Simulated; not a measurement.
## MoWS₄ (P-6m2) at 3 levels of theory

One geometry, relaxed with PBE; plane waves with PAW potentials, scalar-relativistic unless the row names spin-orbit coupling. No spin polarisation but for the spin–orbit row. Gaps are the least over mesh and band path; pressure is positive in compression.

```xyz
6
Lattice="3.1864 0.0000 0.0000 -1.5932 2.7595 0.0000 0.0000 0.0000 14.8464" Properties=species:S:1:pos:R:3 pbc="T T T"
Mo    1.5932    0.9198    0.0000
W     0.0000    1.8397    7.4232
S     1.5932    0.9198    5.8516
S     0.0000    1.8397    1.5622
S     1.5932    0.9198    8.9947
S     0.0000    1.8397   13.2842
```

```json
{"level": "PBE", "cutoff (eV)": "420", "k mesh": "12×12×2", "gap (eV)": "1.33", "pressure (GPa)": "0.0"}
{"level": "r2SCAN", "cutoff (eV)": "500", "k mesh": "12×12×2", "gap (eV)": "1.41", "pressure (GPa)": "-1.4"}
{"level": "PBE with spin-orbit coupling", "cutoff (eV)": "420", "k mesh": "12×12×2", "gap (eV)": "1.20", "pressure (GPa)": "0.0"}
```

Spin-orbit coupling matters for the bands of heavy elements and enters only rows that name it. The cell holds layers, chains or molecules and no dispersion correction was added, so their binding is poorly described.

The structure comes from a generated guess; another structure or a mixture of phases may lie lower.

Wall time of the runs with 6 atoms in the input, where recorded: PBE cell relaxation, 16 s; PBE single point, 70 s; r2SCAN single point, 94 s; PBE single point with spin-orbit coupling, 1.8 min. They ran on one thread of Intel Xeon 6975P-C (Granite Rapids). The times give a sense of scale, and aren't a controlled comparison. The hosts were shared, so the times are rough. The program was a development build.
